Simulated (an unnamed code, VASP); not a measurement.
TiTe: VASP beside the unnamed code

Contents of INCAR:

```
ALGO = Normal ; EDIFF = 1E-6
ENCUT = 520 ; ISIF = 2
ISMEAR = -1 ; LASPH = True
LCHARG = True ; LDAU = True
LDAUJ = 0 0 ; LDAUL = 2 -1
LDAUPRINT = 1 ; LDAUTYPE = 2
LDAUU = 3 0 ; LELF = True
LMAXMIX = 4 ; LMIXTAU = True
LREAL = False ; LVHAR = True
LWAVE = False ; METAGGA = R2SCAN
NELM = 100 ; PREC = Accurate
SIGMA = 0.05
```

KPOINTS

```
k-points
0
Gamma
  8 8 8
```

Contents of POSCAR:

```
TiTe
1.0
    0.0000000000      3.0500668100      3.0500668100
    3.0500668100      0.0000000000      3.0500668100
    3.0500668100      3.0500668100      0.0000000000
Ti Te
1 1
Direct
    0.5000000000      0.5000000000      0.5000000000
    0.0000000000      0.0000000000      0.0000000000
```

input.yaml

```yaml
crystal:
  lattice:
    - [0.0, 3.05006681, 3.05006681]
    - [3.05006681, 0.0, 3.05006681]
    - [3.05006681, 3.05006681, 0.0]
  atoms:
    - { symbol: Ti, position: [0.5, 0.5, 0.5] }
    - { symbol: Te, position: [0.0, 0.0, 0.0] }
hamiltonian:
  xc: r2scan
  pseudopotentials: { kind: paw }
  hubbard: { sites: [{ species: Ti, l: d, u_eff: 3.0 }] }
kpoints:
  mp_grid: { grid: [8, 8, 8] }
scf:
  occupations: { method: fermi_dirac, width: 0.05 }
output:
  forces: true
  stress: true
  eigenvalues: true
```

The cell comes from a database or a generator and needn't be the stable form of this composition.

Alike in both runs: task single point; functional r2SCAN; k mesh 8 × 8 × 8; occupations fermi-dirac, width 0.05 eV; no spin polarisation; Hubbard terms Ti d U = 3 eV.

```csv
,VASP,unnamed code
version,VASP 6.6.1,unnamed code
potentials or method,"VASP PAW PBE potentials, release 64 (Ti_sv, Te)",unnamed-code PAW
plane-wave cutoff (eV),520,500
valence electrons in the cell,18,28
```

|  | VASP | unnamed code | unnamed code less VASP |
| --- | --- | --- | --- |
| gap on the k mesh at the Fermi level (eV) | none | none | - |
| pressure (GPa) | -9.9 | -8.9 | +1.02 |

The programs project onto different local orbitals, so the same U acts differently. A gap of «none» marks a metal or a gap that the smearing closes. The two sets of potentials don't hold the same shells in valence.

Caveats: U without spin polarisation on a metal has little footing; the U is typed as a test and isn't derived for this compound; the PAW data sets were made with another functional, which shifts forces and pressure a little (VASP); the PAW data sets come from PBE, with cores solved anew for the run's functional, which leaves a small shift of forces and pressure (unnamed code). Spin-orbit coupling is left out, which matters for the levels of Te.

Time and hardware:

|  | VASP | unnamed code |
| --- | --- | --- |
| wall time | not given | 5.4 s |
| run on | 1 core | 2 threads |
| processor | Intel Xeon Platinum 8259CL (Skylake/Cascade Lake) | Arm Neoverse V1 |
| launch command | `mpirun -np 1 vasp_std > vasp.out` | `dft run input.yaml --threads 2 --pin off --max-ram 5632MiB --backend cpu --events-out ev --progress --plain --runs-dir out` |

Each time is that of a single run on a host shared with other jobs, which can slow it. A run may also have computed things that aren't shown. The unnamed code was a development build. These times show the scale of the cost.
